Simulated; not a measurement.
The calculation used DFT PBE, scalar-relativistic, plane waves, PAW, and for the lanthanide a 4f-in-core norm-conserving potential. All cells share a 630 eV cutoff and Γ-centred k meshes spaced at most about 0.3 Å⁻¹ (about 0.25 or finer for metals, 2π included). No spin polarisation.

Each guess is relaxed in cell and atoms at zero pressure, on a coarse mesh first where it starts far from rest and then on a converged one. The steps can't lower the symmetry of the start, but it can rise. Energies are static (0 K, no zero-point motion).

Two unrelaxed guesses for Dy2Be3O:

A.

```
Dy Be O
1.0
     2.44618    1.41230    3.56161
    -2.44618    1.41230    3.56161
     0.00000   -2.82461    3.56161
Dy Be O
2 3 1
Direct
  0.37430 0.37430 0.37430
  0.62570 0.62570 0.62570
  0.00000 0.00000 0.50000
  0.00000 0.50000 0.00000
  0.50000 0.00000 0.00000
  0.00000 0.00000 0.00000
```

B.

```
Dy Be O
1.0
     5.14242    0.00000    0.00000
    -2.57121    4.45347    0.00000
     0.00000    0.00000    3.53601
Dy Be O
2 3 1
Direct
  0.66667 0.33333 0.00000
  0.33333 0.66667 0.00000
  0.50000 0.00000 0.50000
  0.50000 0.50000 0.50000
  0.00000 0.50000 0.50000
  0.00000 0.00000 0.00000
```

**Question.** Which guess leads to the lower structure, and by how much?

**Answer.** A ends lower, by 0.99 eV/atom. A: R-3m at 12.3 Å³/atom → R-3m at 14.7 Å³/atom; B: P6/mmm at 13.5 Å³/atom → P6/mmm at 15.5 Å³/atom. Counting Be or Dy atoms around O (for each partner element, those within 1.25 times its shortest distance or 1.15 times the sum of covalent radii, where it is the nearest in units of that sum or under 1.3), the end of A and the end of B both have O 6. End of A. Conventional cell: a = 3.856 Å, c = 20.539 Å. Dy has 3 O at 2.59 Å, 6 Be at 2.85 Å, 3 Dy at 3.45 Å, 6 Dy at 3.86 Å, 6 Be at 3.95 Å and 1 Dy at 4.21 Å; around Be lie 4 Be at 1.93 Å and 4 Dy at 2.85 Å; O is surrounded by 6 Dy at 2.59 Å. End of B. Conventional cell: a = 4.544 Å, c = 5.186 Å. Dy is surrounded by 3 O at 2.62 Å, 3 Dy at 2.62 Å and 6 Be at 2.91 Å; Be has 4 Be at 2.27 Å and 4 Dy at 2.91 Å; O is surrounded by 6 Dy at 2.62 Å.

Ends held by symmetry can be saddle points.

The lanthanide is trivalent by construction, without f bands, f moments or other valences.
